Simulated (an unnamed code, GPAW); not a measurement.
# Screening of a field by Ga2SSe under honeycomb SnS, AB

Aim: the dipole that a field along the normal induces in Ga2SSe under honeycomb SnS, AB.

Calculated with GPAW 26.7.0 and the unnamed code; unnamed-code plane waves; layer without images along its normal, relaxation of atoms and in-plane cell, with D3(BJ) dispersion, in the first sound run; inputs show where later runs differ.

Most raw output is cut from this account.

**1. Starting point**

The cell holds 6 atoms: 1 Se, 2 Ga, 2 S and 1 Sn. Cell: a = 3.728 Å, b = 3.727 Å, c = 26.940 Å, α = 90.0°, β = 90.0°, γ = 120.0°. Regions: layer 1: Ga2SSe, 4 atoms (1 Se, 2 Ga and 1 S); layer 2: honeycomb SnS, 2 atoms (1 S and 1 Sn). Vacuum lies along c.

**2. Relaxing the atoms**

Forces are removed first; all later runs use this geometry.

Input file input.yaml:

```yaml
crystal:
  lattice:
    - [3.7275, 0.0, 0.0]
    - [-1.86375, 3.2281096926, 0.0]
    - [0.0, 0.0, 26.9396752994]
  atoms:
    - { symbol: Se, position: [0.3333333333, 0.6666666667, 0.3340797504] }
    - { symbol: Ga, position: [0.0, 0.0, 0.3784194757] }
    - { symbol: Ga, position: [0.0, 0.0, 0.468992208] }
    - { symbol: S, position: [0.3333333333, 0.6666666667, 0.5003651733] }
    - { symbol: S, position: [0.0, 0.0, 0.6117250901] }
    - { symbol: Sn, position: [0.6666666667, 0.3333333333, 0.6659202496] }
  periodic: [true, true, false]
kpoints:
  mp_grid: { grid: [9, 9, 1] }
hamiltonian:
  xc: pbe
  dispersion: d3bj
scf:
  occupations: { method: fermi_dirac, width: 0.05 }
relax:
  f_tol: 0.01
  max_steps: 90
  cell: {}
```

Started as:

```
$ dft run input.yaml --threads 4 --pin off --max-ram 8192MiB --backend cpu --events-out ev --progress --plain --runs-dir out
```

Elapsed: 29 s, on 4 threads of Intel Xeon Platinum 8488C (Sapphire Rapids), shared host; peak memory 1.1 GiB.

Relaxation path:

```csv
step,energy less that of the first step (eV),largest force component (eV/Å),volume (Å³)
1,0.0000,1.2026,501.52
2,-0.1134,0.1858,490.93
3,-0.1156,0.2030,492.04
4,-0.1199,0.0185,491.79
5,-0.1200,0.0098,491.90
6*,-0.1194,0.0098,491.90
```

Relaxation steps marked * repeat the geometry before them on a plane-wave basis chosen anew for their cell, so energy and pressure can jump there.

The run keeps the 6 symmetry operations that it works with, so distortions that break them were not tested.

```csv
cell as run,before,after,change
a (Å),3.728,3.692,-1.0 %
b (Å),3.727,3.692,-1.0 %
```

The atoms that moved most (Å, along periodic axes as changes of fractional coordinates times the final cell, across vacuum about the mean position):

```csv
atom,dx,dy,dz,length
Se1,0.000,0.000,-0.128,0.128
Sn6,0.000,0.000,0.127,0.127
S5,0.000,0.000,0.109,0.109
Ga2,0.000,0.000,-0.106,0.106
Ga3,0.000,0.000,-0.098,0.098
S4,0.000,0.000,0.097,0.097
```

Final coordinates:

```xyz
6
Lattice="3.6916 0.0000 0.0000 -1.8458 3.1970 0.0000 0.0000 0.0000 41.6794" Properties=species:S:1:pos:R:3
Se    0.0000    2.1313    8.8716
Ga    0.0000    0.0000   10.0886
Ga    0.0000    0.0000   12.5366
S     0.0000    2.1313   13.5765
S     0.0000    0.0000   16.5883
Sn    1.8458    1.0657   18.0665
```

This step gave:

| Quantity | Value |
| --- | --- |
| free energy | -20867.9596 eV |
| gap by band count | 1.583 eV |
| symmetry operations | 6 |

The relaxation lowered the energy of the cell by 0.119 eV.

**3. The slab's potential**

With the geometry fixed, the planar mean of the potential gives the vacuum level on each side.

This step: GPAW, PAW setups; slab in vacuum (GPAW 26.7.0).

The cell differs from the one that the last finished run ended in (c 41.679 → 27.195 Å).

Input file run.py:

```python
import json
import numpy as np
from ase import Atoms
from gpaw import GPAW, PW

slab = Atoms(
    ['Se', 'Ga', 'Ga', 'S', 'S', 'Sn'],
    positions=[
        [0.00000, 2.13134, 9.00000],
        [0.00000, -0.00000, 10.21694],
        [0.00000, -0.00000, 12.66494],
        [0.00000, 2.13134, 13.70493],
        [0.00000, -0.00000, 16.71665],
        [1.84579, 1.06567, 18.19484]],
    cell=[[3.69158, -0.0, 0.0], [-1.84579, 3.197, -0.0], [0.0, -0.0, 27.1948]],
    pbc=[True, True, False])

slab.calc = GPAW(mode=PW(400), xc='PBE', kpts={'size': (9, 9, 1), 'gamma': True},
                 occupations={'name': 'fermi-dirac', 'width': 0.05}, nbands='200%',
                 convergence={'density': 1e-05}, maxiter=200,
                 poissonsolver={'dipolelayer': 'xy'},
                 symmetry={'tolerance': 1e-3}, txt='slab.txt')
result = {}
energy = slab.get_potential_energy()
fermi = slab.calc.get_fermi_level()
v = slab.calc.get_electrostatic_potential().mean((0, 1)) - fermi
n = slab.calc.get_pseudo_density().mean((0, 1))
L = slab.cell[2, 2]
z = np.arange(len(v)) * L / len(v)
low, high = slab.positions[:, 2].min(), slab.positions[:, 2].max()
below, above = np.interp([low - 6.8, high + 6.8], z, v)
slopes = [np.interp(x, z, np.gradient(v, z)) for x in (low - 6.8, high + 6.8)]
eps = np.array([[slab.calc.get_eigenvalues(k, s) for k in range(len(slab.calc.get_ibz_k_points()))]
                for s in range(slab.calc.get_number_of_spins())]) - fermi
top, bottom = eps[eps < 0].max(), eps[eps > 0].min()
dipole = slab.get_dipole_moment()[2]
print(f'energy {energy:.4f} eV, Fermi level {fermi:.4f} eV, dipole {dipole:.5f} e A')
print(f'potential 6.8 A off the faces, from the Fermi level: lower {below:.4f} eV, upper {above:.4f} eV')
print(f'slope of the potential there: lower {slopes[0]:.5f}, upper {slopes[1]:.5f} eV/A')
print(f'nearest levels on the mesh: {top:.4f} and {bottom:.4f} eV')
print('magnetic moment', round(slab.get_magnetic_moment(), 3))
result.update(energy=energy, fermi=fermi, dipole=dipole, below=below, above=above, slopes=slopes, edges=[top, bottom],
              z=z.tolist(), v=v.tolist(), n=n.tolist(), positions=slab.positions.tolist(),
              forces=slab.get_forces(apply_constraint=False).tolist(), moments=slab.get_magnetic_moments().tolist())
json.dump(result, open('result.json', 'w'))
```

Started as:

```
$ OMP_NUM_THREADS=1 OPENBLAS_NUM_THREADS=1 python run.py
```

Numbers from this step:

```
dipole along the normal                    : 0.05185 e·Å
levels nearest the Fermi level on the mesh : -0.7974, 0.7872 eV from the Fermi level
upper work function                        : 4.113 eV
lower work function                        : 4.912 eV
upper ionisation energy                    : 4.910 eV
```

The electrostatic potential energy of an electron (without an applied field's), less the Fermi level, planar mean oscillates, so the rows of the table below give means over windows of 1.89 Å about each position, cut where the curve ends. Its maxima inside the range that stand out by 2 % of the span (Å: eV): 9.7: -7.60, 11.4: 1.81, 13.2: -9.23, 15.2: 4.43, 17.4: -5.68. Its minima: 9.1: -16.5, 10.1: -10.1, 12.7: -10.6, 13.7: -14.9, 16.7: -13.8, 18.2: -16.6.

Table of electrostatic potential energy of an electron (without an applied field's), less the Fermi level, planar mean by z; means over each step:

z (Å), electrostatic potential energy of an electron (without an applied field's), less the Fermi level, planar mean (eV) and a bar from the least value:
```
     0.94        4.9 ##############################
     2.83        4.9 ##############################
     4.73        4.9 ##############################
     6.62        4.8 ##############################
     8.51       -5.4 ##########
    10.40       -5.6 #########
    12.29       -4.9 ###########
    14.18       -4.6 ###########
    16.07       -2.6 ###############
    17.96      -10.3 
    19.85        2.4 #########################
    21.74        4.1 ############################
    23.62        4.1 ############################
    25.52        4.1 ############################
```

The pseudo valence density, planar mean oscillates, so the rows of the table below give means over windows of 1 Å about each position, cut where the curve ends. Its maxima inside the range that stand out by 2 % of the span (Å: e/Å³): 8.6: 0.320, 9.5: 0.421, 10.8: 0.159, 12.1: 0.161, 13.4: 0.434, 18.1: 1.20. Its minima: 9.1: 0.218, 10.4: 0.0560, 11.4: 0.104, 12.5: 0.0696, 15.3: 0.0418.

The pseudo valence density, planar mean by z; means over each step:

```csv
z (Å),"pseudo valence density, planar mean (e/Å³)"
5,2.6e-5
6,4.4e-4
7,0.00866
8,0.130
9,0.299
10,0.204
11,0.127
12,0.128
13,0.267
14,0.302
15,0.0720
16,0.191
17,0.360
18,0.835
19,0.270
20,0.0239
21,0.00192
22,1.5e-4
23,1.2e-5
```

Force by atom:

```csv
atom,x (eV/Å),y (eV/Å),z (eV/Å),size
Se1,0.000,0.000,-0.208,0.208
Ga2,0.000,0.000,0.007,0.007
Ga3,0.000,0.000,-0.098,0.098
S4,0.000,0.000,0.149,0.149
S5,0.000,0.000,0.070,0.070
Sn6,0.000,0.000,0.080,0.080
```

The layer is gapped, so the Fermi level lies somewhere inside the gap, set by smearing and numerics, and these work functions are no property of the material; the band edges below the vacuum level are. The potential is flat to 3.4e-5 eV/Å where it is read, so the vacuum is wide enough. The geometry is the other program's minimum (found with a dispersion term); here the largest force on a free atom is 0.21 eV/Å.

**4. Field on**

A uniform field along the normal polarises the slab; the atoms stay fixed, so this is the electronic response alone.

run.py, as its differences from that of step 3:

```diff
@@ -4,2 +4,3 @@
 from gpaw import GPAW, PW
+from gpaw.external import ConstantElectricField
 
@@ -21,2 +22,3 @@
                  poissonsolver={'dipolelayer': 'xy'},
+                 external=ConstantElectricField(-0.2, [0, 0, 1]),
                  symmetry={'tolerance': 1e-3}, txt='slab.txt')
```

Numbers from this step:

| Property | Result |
| --- | --- |
| dipole along the normal | -0.08627 e·Å |
| levels nearest the Fermi level on the mesh | -0.7039, 0.6925 eV from the Fermi level |
| potential below the slab, the applied field's own ramp left out | 3.926 eV from the Fermi level |
| potential above the slab, the applied field's own ramp left out | 5.249 eV from the Fermi level |

The electrostatic potential energy of an electron (without an applied field's), less the Fermi level, planar mean oscillates, so the rows of the table below give means over windows of 1.89 Å about each position, cut where the curve ends. Its maxima inside the range that stand out by 2 % of the span (Å: eV): 9.7: -8.21, 11.4: 1.51, 13.2: -9.22, 15.2: 4.76, 17.4: -5.02, 26.8: 5.25. Its minima: 9.1: -17.3, 10.1: -10.7, 12.7: -10.6, 13.7: -14.8, 16.7: -13.3, 18.2: -15.8.

Table of electrostatic potential energy of an electron (without an applied field's), less the Fermi level, planar mean by z; means over each step:

```csv
z (Å),"electrostatic potential energy of an electron (without an applied field's), less the Fermi level, planar mean (eV)"
0.94,3.99
2.83,3.93
4.73,3.93
6.62,3.82
8.51,-6.28
10.40,-6.08
12.29,-5.01
14.18,-4.38
16.07,-2.17
17.96,-9.49
19.85,3.50
21.74,5.23
23.62,5.25
25.52,5.25
```

Force by atom:

```csv
atom,x (eV/Å),y (eV/Å),z (eV/Å),size
Se1,0.000,0.000,-0.178,0.178
Ga2,0.000,0.000,-0.024,0.024
Ga3,0.000,0.000,-0.136,0.136
S4,0.000,0.000,0.188,0.188
S5,0.000,0.000,0.102,0.102
Sn6,0.000,0.000,0.048,0.048
```

The dipole is now -0.0863 e Å, against 0.052 in the run without a field.

**5. In a field**

run.py, as its differences from that of step 4:

```diff
@@ -22,3 +22,3 @@
                  poissonsolver={'dipolelayer': 'xy'},
-                 external=ConstantElectricField(-0.2, [0, 0, 1]),
+                 external=ConstantElectricField(-0.1, [0, 0, 1]),
                  symmetry={'tolerance': 1e-3}, txt='slab.txt')
```

Numbers from this step:

```
dipole along the normal                                         : -0.01702 e·Å
levels nearest the Fermi level on the mesh                      : -0.7516, 0.7407 eV from the Fermi level
potential below the slab, the applied field's own ramp left out : 4.419 eV from the Fermi level
potential above the slab, the applied field's own ramp left out : 4.680 eV from the Fermi level
```

The electrostatic potential energy of an electron (without an applied field's), less the Fermi level, planar mean oscillates, so the rows of the table below give means over windows of 1.89 Å about each position, cut where the curve ends. Its maxima inside the range that stand out by 2 % of the span (Å: eV): 9.7: -7.90, 11.4: 1.66, 13.2: -9.22, 15.2: 4.60, 17.4: -5.35. Its minima: 9.1: -16.9, 10.1: -10.4, 12.7: -10.6, 13.7: -14.9, 16.7: -13.6, 18.2: -16.2.

The electrostatic potential energy of an electron (without an applied field's), less the Fermi level, planar mean by z; means over each step:

```csv
z (Å),"electrostatic potential energy of an electron (without an applied field's), less the Fermi level, planar mean (eV)"
0.94,4.43
2.83,4.42
4.73,4.42
6.62,4.31
8.51,-5.86
10.40,-5.83
12.29,-4.94
14.18,-4.47
16.07,-2.39
17.96,-9.87
19.85,2.97
21.74,4.66
23.62,4.68
25.52,4.68
```

Force by atom:

```csv
atom,x (eV/Å),y (eV/Å),z (eV/Å),size
Se1,0.000,0.000,-0.193,0.193
Ga2,0.000,0.000,-0.009,0.009
Ga3,0.000,0.000,-0.117,0.117
S4,0.000,0.000,0.168,0.168
S5,0.000,0.000,0.086,0.086
Sn6,0.000,0.000,0.064,0.064
```

The dipole is now -0.0170 e Å, against 0.052 in the run without a field.

**6. In a field**

run.py, as its differences from that of step 5:

```diff
@@ -22,3 +22,3 @@
                  poissonsolver={'dipolelayer': 'xy'},
-                 external=ConstantElectricField(-0.1, [0, 0, 1]),
+                 external=ConstantElectricField(-0.05, [0, 0, 1]),
                  symmetry={'tolerance': 1e-3}, txt='slab.txt')
```

The electrostatic potential energy of an electron (without an applied field's), less the Fermi level, planar mean oscillates, so the rows of the table below give means over windows of 1.89 Å about each position, cut where the curve ends. Its maxima inside the range that stand out by 2 % of the span (Å: eV): 9.7: -7.75, 11.4: 1.73, 13.2: -9.23, 15.2: 4.51, 17.4: -5.52. Its minima: 9.1: -16.7, 10.1: -10.3, 12.7: -10.6, 13.7: -14.9, 16.7: -13.7, 18.2: -16.4.

Electrostatic potential energy of an electron (without an applied field's), less the Fermi level, planar mean against z; means over each step:

```csv
z (Å),"electrostatic potential energy of an electron (without an applied field's), less the Fermi level, planar mean (eV)"
0.94,4.65
2.83,4.67
4.73,4.67
6.62,4.56
8.51,-5.65
10.40,-5.71
12.29,-4.90
14.18,-4.52
16.07,-2.49
17.96,-10.1
19.85,2.70
21.74,4.38
23.62,4.40
25.52,4.40
```

**7. In a field**

run.py, as its differences from that of step 6:

```diff
@@ -22,3 +22,3 @@
                  poissonsolver={'dipolelayer': 'xy'},
-                 external=ConstantElectricField(-0.05, [0, 0, 1]),
+                 external=ConstantElectricField(0.05, [0, 0, 1]),
                  symmetry={'tolerance': 1e-3}, txt='slab.txt')
```

**8. In a field**

run.py, as its differences from that of step 7:

```diff
@@ -22,3 +22,3 @@
                  poissonsolver={'dipolelayer': 'xy'},
-                 external=ConstantElectricField(0.05, [0, 0, 1]),
+                 external=ConstantElectricField(0.1, [0, 0, 1]),
                  symmetry={'tolerance': 1e-3}, txt='slab.txt')
```

The electrostatic potential energy of an electron (without an applied field's), less the Fermi level, planar mean oscillates, so the rows of the table below give means over windows of 1 Å about each position, cut where the curve ends. Its maxima inside the range that stand out by 2 % of the span (Å: eV): 3.9: 5.40, 9.7: -7.29, 11.4: 1.96, 13.2: -9.24, 15.2: 4.27, 17.4: -6.02. Its minima: 9.1: -16.1, 10.1: -9.86, 12.7: -10.5, 13.7: -15.0, 16.7: -14.1, 18.2: -17.0.

Table of electrostatic potential energy of an electron (without an applied field's), less the Fermi level, planar mean by z; means over each step:

```csv
z (Å),"electrostatic potential energy of an electron (without an applied field's), less the Fermi level, planar mean (eV)"
0,5.06
1,5.40
2,5.40
3,5.40
4,5.40
5,5.40
6,5.39
7,5.23
8,2.17
9,-11.9
10,-8.47
11,-0.864
12,-2.19
13,-10.2
14,-7.84
15,3.65
16,-0.567
17,-9.87
18,-13.3
19,-3.64
20,2.90
21,3.50
22,3.54
23,3.55
24,3.55
25,3.55
26,3.55
27,3.70
```

The dipole is now 0.121 e Å, against 0.052 in the run without a field.

**9. In a field**

run.py, as its differences from that of step 8:

```diff
@@ -22,3 +22,3 @@
                  poissonsolver={'dipolelayer': 'xy'},
-                 external=ConstantElectricField(0.1, [0, 0, 1]),
+                 external=ConstantElectricField(0.2, [0, 0, 1]),
                  symmetry={'tolerance': 1e-3}, txt='slab.txt')
```

The dipole is now 0.190 e Å, against 0.052 in the run without a field.

(Continued in part 2 of 2.)

[Logs are printed without paths, hosts, clocks, repeated set-up lines and the standing remarks that a program may print on its own settings, such as how far it seeks lower states.]

[Hosts, paths, dates, database ids (printed as entryN), source tags and the programs' standing remarks are cut or masked in the printed files.]
